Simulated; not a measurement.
**Charge transition levels of Mn started on a Si site in rutile SiO2**

Supercell of 72 atoms (a = 8.389 Å, b = 8.389 Å, c = 8.036 Å, α = 90.00°, β = 90.00°, γ = 90.00°), the single k point (¼, ¼, ¼) without its symmetry partners, the program with PAW and plane waves, without spin–orbit coupling. Each charge state was relaxed with PBEsol; other functionals are single points on PBEsol atoms; where several starts ran, each row takes the lowest. The valence top and gap of the host come from its small cell on a dense mesh, with the band extrema sought between the mesh points, lined up by the mean potential. Energies hold the monopole and alignment terms (assumed dielectric constant 11) and put the Fermi level at the host's valence top.

PBEsol (host gap 5.35 eV):

```tsv
charge	energy less that of q = +1 (eV)	moment (μB)	nearest atoms to the placed atom or the middle of the vacant sites (Å)
+1*	0.000	2.0 (absolute 3.8)	O 1.84, O 1.84, O 1.84, O 1.84, O 1.87, O 1.87
0	-0.369	3.0	O 1.84, O 1.84, O 1.84, O 1.84, O 1.87, O 1.87
−1	1.580	2.0	O 1.87, O 1.87, O 1.87, O 1.87, O 1.88, O 1.88
−2	5.845	1.0	O 1.91, O 1.91, O 1.92, O 1.92, O 1.92, O 1.92
```

Question: Where do the PBEsol transition levels lie? A level (q/q′) is [E(q′) − E(q)]/(q − q′).

Answer: Among the charges computed, from the valence top: (+1/0) at -0.37 eV (with a starred state), below the gap; (0/−1) at 1.95 eV; (−1/−2) at 4.27 eV.

Question: With a host gap of 7.50 eV, estimate where HSE06 puts the levels of the charges −1, −2.

Answer: Among the charges computed, from the valence top: (−1/−2) at 5.31 eV.

HSE06 (host gap 7.50 eV):

| charge | energy less that of q = −1 (eV) | moment (μB) | nearest atoms to the placed atom or the middle of the vacant sites (Å) |
| --- | --- | --- | --- |
| −1 | 0.000 | 2.0 | O 1.87, O 1.87, O 1.87, O 1.87, O 1.88, O 1.88 |
| −2 | 5.315 | 1.0 | O 1.91, O 1.91, O 1.92, O 1.92, O 1.92, O 1.92 |

Question: By HSE06 the formation energies against the elements at the valence top are 5.15 eV (q = −1), 10.47 eV (q = −2). Which of these states is stable with the Fermi level 1.88 eV above the valence top?

Answer: E(q) + q·E_F gives 3.27 eV (q = −1), 6.71 eV (q = −2), so q = −1 (charges beyond the list could lie lower).

* the charge sits partly or wholly in a band of the host, so this cell can't place a level with this state, and a match or miss with it says little.

A level within a few tenths of an eV of an edge may be shallow, or near the edge only because that functional's gap is too small. A cell of this size at one k point can't place a shallow carrier.

Semilocal functionals tend to spread a hole or an electron that a hybrid traps, and a hybrid on PBEsol atoms lacks the distortion that traps it.

By PBEsol the host's top filled band at this k point lies 0.28 eV below the valence top and its lowest empty band 0.77 eV above the conduction edge. A charge in those bands shifts the levels by as much, and the point-charge term doesn't apply to it.

A level outside the gap means that one of its two charge states isn't stable for a Fermi level in the gap, in this cell.

Manganese on the silicon site behaves as a deep acceptor. The neutral centre, with 3.0 μB, fits Mn⁴⁺ (d³) replacing isovalent Si⁴⁺, with a half-filled t2g shell. The moments of 2.0 and 1.0 μB at charges −1 and −2 then indicate low-spin d⁴ and d⁵, the added electrons pairing in t2g. These orbitals are π-antibonding towards oxygen, so the Mn–O bonds lengthen only modestly while the σ-antibonding eg orbitals stay empty. Since both electrons enter the same subshell, the gap between the PBEsol levels at 1.95 and 4.27 eV mainly reflects d–d repulsion, not the t2g–eg splitting. HSE06 keeps the second acceptor level in the upper part of the gap, though further from the valence top, probably because exact exchange lowers the oxygen 2p band.

Octahedral Mn³⁺ and Mn²⁺ are usually high-spin in oxides; the tight silicon site favours low spin, but semilocal exchange may do so too, and without high-spin energies the acceptor levels hold only for the spin states listed.

Wall-clock times: PBEsol single point (6 runs, 2 to 72 atoms), 1.1 to 16 s each on 2 to 8 threads, plus one NVIDIA GB300 GPU for 2 of the runs; PBEsol relaxation (4 runs, 72 atoms), 5.3 to 7.3 s each on one NVIDIA GB200 GPU, with 8 threads; HSE06 single point (8 runs, 2 to 72 atoms), 3.9 s to 8.3 min each on 2 to 8 threads, plus one NVIDIA GB200 or GB300 GPU for 3 of the runs. They ran on 2 to 8 threads of Arm Neoverse V2 (where recorded), plus one NVIDIA GB200 or GB300 GPU for 9 of the runs. This isn't a like-for-like benchmark. Some machines were shared with other jobs. The program was a development build.
